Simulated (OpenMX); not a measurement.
# RuAu (Pm-3m) in OpenMX: settings compared

One crystal, RuAu, is run at these levels: PBE, LDA; tasks: band structure.

All numbers are computed with OpenMX 3.8.5; they aren't measurements. Logs are shortened: lines on timing, memory, paths and dates and some standing lists are left out, and cuts for length are marked.

## Step 1: The structure

It takes space group Pm-3m (No. 221, cubic). Conventional cell: a = 3.165 Å, b = 3.165 Å, c = 3.165 Å, α = 90.00°, β = 90.00°, γ = 90.00°. Around Ru (site symmetry m-3m) lie 8 Au at 2.74 Å. Au (site symmetry m-3m) is surrounded by 8 Ru at 2.74 Å.

The cell was built by a generator and needn't be a form met in nature.

## Step 2: Band structure, PBE

File RuAu.dat:

```
System.CurrrentDirectory             ./
System.Name                          RuAu
DATA.PATH                            ./DFT_DATA13
level.of.stdout                      1
level.of.fileout                     1
Species.Number                       2
<Definition.of.Atomic.Species
  Ru  Ru7.0-s3p2d2           Ru_PBE13
  Au  Au7.0-s3p2d2f1         Au_PBE13
Definition.of.Atomic.Species>

Atoms.Number                         2
Atoms.SpeciesAndCoordinates.Unit     FRAC
<Atoms.SpeciesAndCoordinates
    1  Ru    0.0000000000    0.0000000000    0.0000000000   7.000  7.000
    2  Au    0.5000000000    0.5000000000    0.5000000000   8.500  8.500
Atoms.SpeciesAndCoordinates>

Atoms.UnitVectors.Unit               Ang
<Atoms.UnitVectors
     3.1648100000    0.0000000000    0.0000000000
     0.0000000000    3.1648100000    0.0000000000
     0.0000000000    0.0000000000    3.1648100000
Atoms.UnitVectors>

scf.XcType                           GGA-PBE
scf.SpinPolarization                 off
scf.ElectronicTemperature            580.226
scf.energycutoff                     400.0
scf.maxIter                          100
scf.EigenvalueSolver                 band
scf.Kgrid                            7 7 7
scf.Mixing.Type                      rmm-diisk
scf.Init.Mixing.Weight               0.05
scf.Min.Mixing.Weight                0.001
scf.Max.Mixing.Weight                0.3
scf.Mixing.History                   25
scf.Mixing.StartPulay                8
scf.criterion                        1.0e-8
scf.stress.tensor                    on
MD.Type                              nomd
Band.dispersion                      on
Band.Nkpath                          6
<Band.kpath
    8   0.000000  0.000000  0.000000    0.000000  0.500000  0.000000  G X
    8   0.000000  0.500000  0.000000    0.500000  0.500000  0.000000  X M
   11   0.500000  0.500000  0.000000    0.000000  0.000000  0.000000  M G
   14   0.000000  0.000000  0.000000    0.500000  0.500000  0.500000  G R
   11   0.500000  0.500000  0.500000    0.000000  0.500000  0.000000  R X
    8   0.500000  0.500000  0.000000    0.500000  0.500000  0.500000  M R
Band.kpath>
```

Potentials or basis: OpenMX 2013 PBE set, Ru7.0-s3p2d2, Au7.0-s3p2d2f1, grid cutoff 400 Ry.

Run with:

```
$ openmx RuAu.dat -nt 1 > RuAu.std
```

RuAu.out:

```text
Required cutoff energy (Ryd) for 3D-grids = 400.0000
      Used cutoff energy (Ryd) for 3D-grids = 441.4960, 441.4960, 441.4960
  Num. of grids of a-, b-, and c-axes = 40, 40, 40

  Num.Grid1.    40
  Num.Grid2.    40
  Num.Grid3.    40

  Cell_Volume =    213.914110898016 (Bohr^3)
  GridVol     =      0.003342407983 (Bohr^3)
  Cell vectors (bohr) of the grid cell (gtv)
    gtv_a =  0.149515592648,  0.000000000000,  0.000000000000
    gtv_b =  0.000000000000,  0.149515592648,  0.000000000000
    gtv_c =  0.000000000000,  0.000000000000,  0.149515592648
    |gtv_a| =  0.149515592648
    |gtv_b| =  0.149515592648
    |gtv_c| =  0.149515592648

***********************************************************

***********************************************************
                  SCF history at MD= 1
***********************************************************

   SCF=   1  NormRD=  1.000000000000  Uele= -28.551628300430
   SCF=   2  NormRD=  1.489992140228  Uele= -28.677711575581
   SCF=   3  NormRD=  1.450055295419  Uele= -28.711039320914
   SCF=   4  NormRD=  0.800125240167  Uele= -29.325572691785
   SCF=   5  NormRD=  0.460701624219  Uele= -29.609204485595
   SCF=   6  NormRD=  0.299356431137  Uele= -29.744657890513
   SCF=   7  NormRD=  0.198492854703  Uele= -29.805485856934
   SCF=   8  NormRD=  0.137274725141  Uele= -29.835841669120
   SCF=   9  NormRD=  0.096252161088  Uele= -29.865984047172
   SCF=  10  NormRD=  0.011079888502  Uele= -29.866125929248
   SCF=  11  NormRD=  0.001022480631  Uele= -29.869834427433
   SCF=  12  NormRD=  0.000064032750  Uele= -29.869760177478
   SCF=  13  NormRD=  0.000011414776  Uele= -29.869772882866
   SCF=  14  NormRD=  0.000001041883  Uele= -29.869767783367
   SCF=  15  NormRD=  0.000000117768  Uele= -29.869767237085
   SCF=  16  NormRD=  0.000000049094  Uele= -29.869767262804
   SCF=  17  NormRD=  0.000000006242  Uele= -29.869767279988
   SCF=  18  NormRD=  0.000000001914  Uele= -29.869767281644

***********************************************************
        Total energy (Hartree) at MD = 1
***********************************************************

  Uele.        -29.869767281644

  Ukin.         68.992266995479
  UH0.       -2860.290456503904
  UH1.           0.024298081554
  Una.         -57.447832690855
  Unl.         -13.559453866136
[... 149 lines left out ...]
  s           1   -0.001114925 -0.001114925  -0.002229850   0.000000000
   sum over m     -0.001114925 -0.001114925  -0.002229850   0.000000000
  s           2   -0.000388750 -0.000388750  -0.000777500   0.000000000
   sum over m     -0.000388750 -0.000388750  -0.000777500   0.000000000
   sum over m+mul  0.197153184  0.197153184   0.394306368   0.000000000
  px          0    0.996722335  0.996722335   1.993444670   0.000000000
  py          0    0.996722338  0.996722338   1.993444676   0.000000000
  pz          0    0.996722339  0.996722339   1.993444679   0.000000000
   sum over m      2.990167012  2.990167012   5.980334024   0.000000000
  px          1    0.093685451  0.093685451   0.187370901   0.000000000
  py          1    0.093685987  0.093685987   0.187371975   0.000000000
  pz          1    0.093685863  0.093685863   0.187371726   0.000000000
   sum over m      0.281057301  0.281057301   0.562114602   0.000000000
   sum over m+mul  3.271224313  3.271224313   6.542448627   0.000000000
  d3z^2-r^2   0    0.717426451  0.717426451   1.434852901   0.000000000
  dx^2-y^2    0    0.717426905  0.717426905   1.434853811   0.000000000
  dxy         0    0.674178455  0.674178455   1.348356910   0.000000000
  dxz         0    0.674178424  0.674178424   1.348356848   0.000000000
  dyz         0    0.674179522  0.674179522   1.348359044   0.000000000
   sum over m      3.457389757  3.457389757   6.914779515   0.000000000
  d3z^2-r^2   1   -0.008471483 -0.008471483  -0.016942966   0.000000000
  dx^2-y^2    1   -0.008471459 -0.008471459  -0.016942919   0.000000000
  dxy         1   -0.009663980 -0.009663980  -0.019327960   0.000000000
  dxz         1   -0.009663979 -0.009663979  -0.019327959   0.000000000
  dyz         1   -0.009664061 -0.009664061  -0.019328122   0.000000000
   sum over m     -0.045934962 -0.045934962  -0.091869925   0.000000000
   sum over m+mul  3.411454795  3.411454795   6.822909590   0.000000000

    2   Au          Up spin      Down spin     Sum           Diff
            multiple
  s           0    0.440174737  0.440174737   0.880349473   0.000000000
   sum over m      0.440174737  0.440174737   0.880349473   0.000000000
  s           1    0.009944549  0.009944549   0.019889099   0.000000000
   sum over m      0.009944549  0.009944549   0.019889099   0.000000000
  s           2    0.000166779  0.000166779   0.000333558   0.000000000
   sum over m      0.000166779  0.000166779   0.000333558   0.000000000
   sum over m+mul  0.450286065  0.450286065   0.900572130   0.000000000
  px          0    0.986935092  0.986935092   1.973870184   0.000000000
  py          0    0.986935055  0.986935055   1.973870109   0.000000000
  pz          0    0.986935079  0.986935079   1.973870158   0.000000000
   sum over m      2.960805226  2.960805226   5.921610451   0.000000000
  px          1    0.149308107  0.149308107   0.298616214   0.000000000
  py          1    0.149308872  0.149308872   0.298617745   0.000000000
  pz          1    0.149308760  0.149308760   0.298617519   0.000000000
   sum over m      0.447925739  0.447925739   0.895851478   0.000000000
   sum over m+mul  3.408730965  3.408730965   6.817461929   0.000000000
  d3z^2-r^2   0    0.978863551  0.978863551   1.957727102   0.000000000
  dx^2-y^2    0    0.978863568  0.978863568   1.957727136   0.000000000
  dxy         0    0.895610282  0.895610282   1.791220563   0.000000000
  dxz         0    0.895610289  0.895610289   1.791220577   0.000000000
  dyz         0    0.895610468  0.895610468   1.791220936   0.000000000
   sum over m      4.644558157  4.644558157   9.289116314   0.000000000
  d3z^2-r^2   1    0.011907687  0.011907687   0.023815373   0.000000000
  dx^2-y^2    1    0.011907702  0.011907702   0.023815405   0.000000000
  dxy         1    0.003780283  0.003780283   0.007560565   0.000000000
  dxz         1    0.003780300  0.003780300   0.007560601   0.000000000
  dyz         1    0.003780273  0.003780273   0.007560545   0.000000000
   sum over m      0.035156245  0.035156245   0.070312490   0.000000000
   sum over m+mul  4.679714402  4.679714402   9.359428804   0.000000000
  f5z^2-3r^2  0    0.010631230  0.010631230   0.021262460   0.000000000
  f5xz^2-xr^2 0    0.013586685  0.013586685   0.027173370   0.000000000
  f5yz^2-yr^2 0    0.013586722  0.013586722   0.027173445   0.000000000
  fzx^2-zy^2  0    0.015360004  0.015360004   0.030720008   0.000000000
  fxyz        0    0.003462598  0.003462598   0.006925197   0.000000000
  fx^3-3*xy^2 0    0.012404501  0.012404501   0.024809002   0.000000000
  f3yx^2-y^3  0    0.012404535  0.012404535   0.024809070   0.000000000
   sum over m      0.081436276  0.081436276   0.162872552   0.000000000
   sum over m+mul  0.081436276  0.081436276   0.162872552   0.000000000

***********************************************************
       xyz-coordinates (Ang) and forces (Hartree/Bohr)
***********************************************************

<coordinates.forces
  2
    1    Ru     0.00000   0.00000   0.00000  -0.000000000036  0.000000000000  0.000000000000
    2    Au     1.58241   1.58241   1.58241   0.000000000038 -0.000000000000  0.000000000000
coordinates.forces>

***********************************************************
       Fractional coordinates of the final structure
***********************************************************

     1     Ru     0.00000000000000   0.00000000000000   0.00000000000000
     2     Au     0.50000000000000   0.50000000000000   0.50000000000000
```

Run time: 5.2 min. Hardware: 1 thread of Intel Xeon 6975P-C (Granite Rapids), shared host; peak memory 1.1 GiB.

What came out:

```
Free energy             : -4801.9351 eV
Pressure                : 3.3 GPa
Band gap along the path : none (metal or under the smearing width)
Mulliken charges        : Ru +0.24; Au -0.24 e
```

Levels at the corners of the path, in eV from the Fermi level:
```csv
point,band 12,band 13,band 14,band 15,band 16,band 17,band 18,band 19
Γ,-4.11,-0.99,-0.99,0.64,0.64,0.64,8.09,8.09
X,-3.41,-2.75,-1.61,-1.61,-1.48,-0.43,1.52,16.20
M,-2.10,-0.64,0.38,0.38,0.57,0.92,0.92,5.83
Γ,-4.11,-0.99,-0.99,0.64,0.64,0.64,8.09,8.09
R,-3.42,-2.49,-2.49,0.62,0.62,4.01,8.78,9.14
X|M,-3.41,-2.75,-1.61,-1.61,-1.48,-0.43,1.52,16.20
R,-3.42,-2.49,-2.49,0.62,0.62,4.01,8.78,9.14
```

Caveat: Mulliken charges move with the basis; spin-orbit coupling is left out, which moves the levels of the heavy elements; the basis of atomic orbitals isn't converged, which shifts pressures, moduli and gaps.

## Step 3: Band structure, LDA

RuAu.dat, as its differences from that of step 2:

```diff
@@ -7,4 +7,4 @@
 <Definition.of.Atomic.Species
-  Ru  Ru7.0-s3p2d2           Ru_PBE13
-  Au  Au7.0-s3p2d2f1         Au_PBE13
+  Ru  Ru7.0-s3p2d2           Ru_CA13
+  Au  Au7.0-s3p2d2f1         Au_CA13
 Definition.of.Atomic.Species>
@@ -25,3 +25,3 @@
 
-scf.XcType                           GGA-PBE
+scf.XcType                           LDA
 scf.SpinPolarization                 off
```

Potentials or basis: OpenMX 2013 LDA set, Ru7.0-s3p2d2, Au7.0-s3p2d2f1, grid cutoff 400 Ry.

Run with:

```
$ openmx RuAu.dat -nt 1 > RuAu.std
```

It took 6.2 min on 1 thread of Intel Xeon 6975P-C (Granite Rapids), shared host; peak memory 1.1 GiB.

It converged, with:

```
Free energy             : -4802.8322 eV
Pressure                : -10.5 GPa
Band gap along the path : none (metal or under the smearing width)
Mulliken charges        : Ru +0.26; Au -0.26 e
```

Levels at the corners of the path, in eV from the Fermi level:
| point | band 13 | band 14 | band 15 | band 16 | band 17 | band 18 |
| --- | --- | --- | --- | --- | --- | --- |
| Γ | -0.97 | -0.97 | 0.66 | 0.66 | 0.66 | 7.96 |
| X | -2.77 | -1.63 | -1.63 | -1.50 | -0.44 | 1.49 |
| M | -0.64 | 0.32 | 0.32 | 0.57 | 0.94 | 0.94 |
| Γ | -0.97 | -0.97 | 0.66 | 0.66 | 0.66 | 7.96 |
| R | -2.45 | -2.45 | 0.63 | 0.63 | 3.80 | 8.55 |
| X|M | -2.77 | -1.63 | -1.63 | -1.50 | -0.44 | 1.49 |
| R | -2.45 | -2.45 | 0.63 | 0.63 | 3.80 | 8.55 |

Caveat: Mulliken charges move with the basis; spin-orbit coupling is left out, which moves the levels of the heavy elements; the basis of atomic orbitals isn't converged, which shifts pressures, moduli and gaps.
